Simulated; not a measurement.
Input

```yaml
crystal:
  lattice:
    - [2.679474457, 0.0, 0.0]
    - [-1.3397372285, 2.3204929485, 0.0]
    - [0.0, 0.0, 8.9350846275]
  atoms:
    - { symbol: Pt, position: [1.0, 0.0, 0.0] }
    - { symbol: Pt, position: [1.0, 0.0, 0.5] }
    - { symbol: Pt, position: [0.3333333333, 0.6666666667, 0.25] }
    - { symbol: Pt, position: [0.6666666667, 0.3333333333, 0.75] }
hamiltonian:
  xc: pbesol
  pseudopotentials:
    kind: paw
    paw:
      Pt: "pseudopotentials/Pt.paw"
basis:
  ecutwfc: 420
  fft_grid_basis: typed
kpoints:
  mp_grid: { grid: [15, 15, 4], shift: [0, 0, 0] }
magnetization:
  spin_polarized: false
scf:
  occupations: { method: fermi_dirac, width: 0.1 }
  lower_state_search: "off"
output:
  stress: true
  write_density: true
  write_potential: true
  elf: true
  volumetric_format: npy
```

Terminal output

```
Warning: the record states the generating functional pbe (its physics header spells it `PBE`), which answers neither for hamiltonian.xc's functional nor for the pbesol family's — results may be inconsistent (PPs are generated against a specific XC)
Engine: dft, aarch64-unknown-linux-gnu
Pseudopotentials: kind: paw
Pseudopotential: Pt, paw, valence charge 18, recommended cutoff 420 eV (normal) 
Functional definition: PBEsol
  exchange = pbesol_x
  correlation = pbesol_c
Crystal: 4 atoms, lattice volume = 55.556 Å³
Basis set: ecut = 420 eV, 1091 PW (Γ)
Bands: 44, of which v1, the nominal top of the filled ones, is band 36 counted from 1 (35 counted from 0)
Symmetry: 24 space group operations
Space group: P63/mmc (ITA 194), of the structure as read, at distance tolerance 3.8e-5 Å
k-points: 81 of 900
Non-local potential: Pt, projectors of the file, l = 0: 3, l = 1: 2, l = 2: 2, l = 3: 1
PAW form: soft (Blöchl's): semilocal exchange-correlation on the pseudo side does not see the compensation charge
PAW frozen core: Pt, regenerated for the run's functional, and the local potential with it (the file was generated under x = pbe(κ = 0.804, μ = 0.2195149727645171), c = pbe(β = 0.06672455060314922))
PAW one-centre angular grid: Pt, 590 points (default); XC on 64 Gauss nodes
Initial density: superposition of atomic densities (neutral atoms: chi_scale 0, normalization atom), corrected by the library's trained network
Initial wavefunctions: pseudopotential atomic-orbital guess
Functional: x = pbesol(κ = 0.804, μ = 0.12345679012345678), c = pbesol(β = 0.046)
SCF iter   1: F=—  HF=-49534.860891 eV  |F-HF|=—  |Δ(HF+E_count)|=         —  Δρ=8.22e-3  dr2=2.66e-2  ethr=1.77e-3  ⟨swp⟩=6.3  Hψ=12941  notcnv=0  defer=11
SCF iter   2: F=—  HF=-49534.858211 eV  |F-HF|=—  |Δ(HF+E_count)|=   2.68e-3  Δρ=4.22e-3  dr2=6.96e-3  ethr=3.69e-5  ⟨swp⟩=2.0  Hψ=4895  notcnv=0  defer=27
SCF iter   3: F=—  HF=-49534.856654 eV  |F-HF|=—  |Δ(HF+E_count)|=   1.56e-3  Δρ=5.59e-4  dr2=1.11e-4  ethr=9.67e-6  ⟨swp⟩=2.0  Hψ=4952  notcnv=0  defer=27
SCF iter   4: F=—  HF=-49534.856660 eV  |F-HF|=—  |Δ(HF+E_count)|=   6.51e-6  Δρ=9.93e-5  dr2=6.30e-6  ethr=1.55e-7  ⟨swp⟩=1.3  Hψ=4052  notcnv=0  defer=27
SCF iter   5: F=—  HF=-49534.856667 eV  |F-HF|=—  |Δ(HF+E_count)|=   7.01e-6  Δρ=2.82e-5  dr2=4.99e-7  ethr=8.75e-9  ⟨swp⟩=1.9  Hψ=5912  notcnv=0  defer=27
SCF iter   6: F=-49534.856667 eV  HF=-49534.856667 eV  |F-HF|=1.35e-8  |Δ(HF+E_count)|=   7.95e-8  Δρ=7.03e-6  dr2=2.52e-8  ethr=1.39e-10  ⟨swp⟩=10.5  Hψ=22158  notcnv=0
SCF 1 converged in 6 iterations: F = -49534.856667 eV  dr2 = 2.52e-8
SCF converged after 6 iterations
Free energy (F): -49534.856667 eV
Harris-Foulkes:  -49534.856667 eV  (|F-HF|=1.35e-8)
Internal energy: -49534.661933 eV  (E = F + TS)
E sigma→0 (E₀):  -49534.759300 eV
Entropy (-TS):   -0.194734 eV (-48.683 meV/atom)
Fermi energy:    25.920280 eV
--- Per-component energies (eV) ---
  E_band       = -364.650511
  E_kinetic    = 2567.196100
  E_local      = -5419.843482  (includes V_loc(G=0)·N_el)
  E_nonlocal   = 812.379543
  E_hartree    = 2029.827671
  E_xc         = -1047.611280
  E_vxc        = -1217.925849  (∫ρ·V_xc dr)
  E_paw        = -37266.779620  (= ΣΔE_a)
  E_vpaw       = -1166.107164  (= ΣTr[D̂ρ^β])
  E_aug_tail   = 0.000677  (compensation charges beyond the density's cutoff)
  E_ewald      = -11210.979466
  E_core_change = 1.147925  (= ΣΔE_core)
  E_smearing   = -0.194734  (= −TS)
  E_closure    = 0.000000  (closes the sum)
  Σ components = -49534.856667   (vs F -49534.856667, Δ=0.00e0)
--- Stress (GPa, compression-positive) ---
       29.679120      -0.000000       0.000000
        0.000000      29.679120       0.000000
        0.000000       0.000000      29.142111
  P = ⅓ Tr σ = 29.5001 GPa (295.001 kbar)
--- Band table (eV; the first three rows and the last of 81) ---
  k-point 0: bands = ["-72.9677", "-72.9551", "-72.9275", "-72.9148", "-27.4449", "-27.1680", "-27.1199", "-26.9511", "-26.9511", "-26.9172", "-26.9172", "-26.9020", "-26.9020", "-26.8679", "-26.8679", "-26.8333", "14.6393", "16.7334", "16.7388", "17.5448", "21.0622", "21.1157", "21.3467", "21.5032", "21.5032", "21.5658", "21.5658", "21.9321", "21.9321", "22.0506", "22.0506", "23.6181", "23.6181", "24.3209", "24.3209", "24.8199", "24.8630", "24.8630", "25.7814", "25.7814", "32.0293", "38.7338", "39.7107", "40.0987"]
  k-point 1: bands = ["-72.9663", "-72.9576", "-72.9250", "-72.9163", "-27.4225", "-27.2623", "-27.0242", "-26.9480", "-26.9480", "-26.9270", "-26.9270", "-26.8922", "-26.8922", "-26.8710", "-26.8710", "-26.8572", "14.8045", "15.9801", "17.2815", "17.5459", "20.9882", "21.2811", "21.5447", "21.5447", "21.6083", "21.6083", "21.6913", "21.8751", "21.8751", "21.9797", "21.9797", "23.7197", "23.7197", "24.1551", "24.1921", "24.1921", "25.0423", "25.0423", "25.6686", "25.6686", "32.9320", "37.2932", "39.7776", "40.3282"]
  k-point 2: bands = ["-72.9624", "-72.9624", "-72.9202", "-72.9202", "-27.3584", "-27.3584", "-26.9394", "-26.9394", "-26.9394", "-26.9394", "-26.9247", "-26.9247", "-26.8797", "-26.8797", "-26.8797", "-26.8797", "15.2778", "15.2778", "17.5048", "17.5048", "21.1228", "21.1228", "21.6333", "21.6333", "21.6333", "21.6333", "21.8496", "21.8496", "21.8496", "21.8496", "22.8402", "22.8402", "23.9507", "23.9507", "23.9507", "23.9507", "25.3794", "25.3794", "25.3794", "25.3794", "34.9673", "34.9673", "40.2437", "40.2437"]
  k-point 80: bands = ["-72.9136", "-72.9136", "-72.8860", "-72.8860", "-27.3682", "-27.3682", "-27.3375", "-27.3375", "-27.2744", "-27.2744", "-27.2538", "-27.2538", "-27.0256", "-27.0256", "-26.9906", "-26.9906", "19.1944", "19.1944", "19.6952", "19.6952", "20.1289", "20.1289", "20.4365", "20.4365", "21.3617", "21.3617", "21.3782", "21.3782", "22.9719", "22.9719", "23.7937", "23.7937", "25.3925", "25.3925", "25.6710", "25.6710", "30.9880", "30.9880", "31.5464", "31.5464", "32.2186", "32.2186", "36.0883", "36.0883"]
```

Time and hardware: the PBEsol equation of state behind this (4 atoms in its input) took 5.4 s of wall time on 2 threads (processor not recorded). The program was a development build.
